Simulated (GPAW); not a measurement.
Runs of GPAW 26.7.0 on C. The structure is cubic, space group Pm-3m (No. 221). Conventional cell: a = 2.620 Å, b = 2.620 Å, c = 2.620 Å, α = 90.00°, β = 90.00°, γ = 90.00°. Around C (site symmetry 4/mmm) lie 8 C at 1.85 Å. The cell was built by a generator and needn't be a form met in nature.

| level | potentials or basis | eigensolver | gap on the mesh (eV) | pressure (GPa) | relaxed volume (Å³/atom) |
| --- | --- | --- | --- | --- | --- |
| revPBE | the program's PAW data sets (release 1.2.1) made for this functional, pw | - | none | 0.4 | (a) |
| RPBE | the program's PAW data sets (release 1.2.1) made for this functional, pw | - | none | 0.0 | 6.24 |
| PBE | GPAW PAW data sets (gpaw-data 1.2.1), pw | - | none | -0.1 | 6.06 |
| LDA | the program's PAW data sets (release 1.2.1) made for this functional, pw | - | none | 0.0 | 5.59 |
| PBEsol | PAW data sets generated in the run's folder for this functional, pw | - | none | 0.0 | 5.73 |
| BLYP | PAW data sets generated in the run's folder for this functional, pw | davidson | none | 0.1 | (b) |

Alike in all rows: task relaxation of cell and atoms; no spin polarisation; cell relaxed; k mesh 10 × 10 × 10; cutoff (eV) 800; smearing fermi-dirac 0.05 eV.

Q: Estimate the missing entries.

A: (a) 6.18; (b) 6.69.

Caveats: the real-space grid changes only in steps as the cell moves.

A k mesh can miss the band edges.

A gap of «none» marks a metal or a gap under the smearing width.

Not every run made on this cell is shown here.

Wall times with 3 atoms in the input: PBE cell relaxation, 31 s; BLYP cell relaxation, 33 s; revPBE cell relaxation, 33 s; RPBE cell relaxation, 43 s; PBEsol cell relaxation, 51 s; LDA cell relaxation, 60 s. They ran on one thread of Arm Neoverse V2. Each time covers all that its run computed. The hosts were shared, so the times are rough.
